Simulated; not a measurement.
Crystal: Li3Sb.

```xyz
4
Lattice="4.8526 0.0000 0.0000 -2.4263 4.2025 0.0000 0.0000 0.0000 5.3116" Properties=species:S:1:pos:R:3 pbc="T T T"
Li    0.0000    0.0000    2.6558
Li    0.0000    2.8017    0.0000
Li    2.4263    1.4008    0.0000
Sb    0.0000    0.0000    0.0000
```

The cell was built by a generator and needn't be a form met in nature.

Base run:

```yaml
Program: an electronic-structure code
Functional: PBEsol
Potentials_or_basis: built-in PAW
Cutoff: "420 eV (not typed: the program's choice for these potentials)"
k_mesh: 5 × 5 × 4
Occupations: fermi-dirac, width 0.05 eV
Spin: no spin polarisation
```

Its results: band gap on the k mesh 1.04 eV, indirect (least direct gap 1.22 eV); pressure -0.4 GPa.

Question: The run is repeated on the same cell with these changes: functional from PBEsol to PBE. What comes out?

Answer: Band gap on the k mesh 1.13 eV, indirect (least direct gap 1.33 eV); pressure 0.0 GPa.

PBE binds less tightly than PBEsol, so the same cell stands under more pressure.

Caveats: spin-orbit coupling is left out, which moves the levels of the heavy elements; the k mesh misses the band edges, so the gap on the mesh is wider than the one along the path (some runs); the PAW data sets come from PBE, with cores solved anew for the run's functional, which leaves a small shift of forces and pressure (some runs); odd divisions of the mesh miss points on the zone boundary, where band edges often lie, so the gap on the mesh can be too wide (some runs).

Wall-clock times with 4 atoms in the input: PBE single point, 0.83 s; PBEsol band structure, 5 s. They ran on 2 threads of Arm Neoverse V2. Launch command: `dft run input.yaml --threads 2 --pin off --max-ram 5632MiB --backend cpu --events-out ev --progress --plain --runs-dir out`. The times give a sense of scale, and aren't a controlled comparison. The hosts were shared, so the times are rough. The program was a development build.
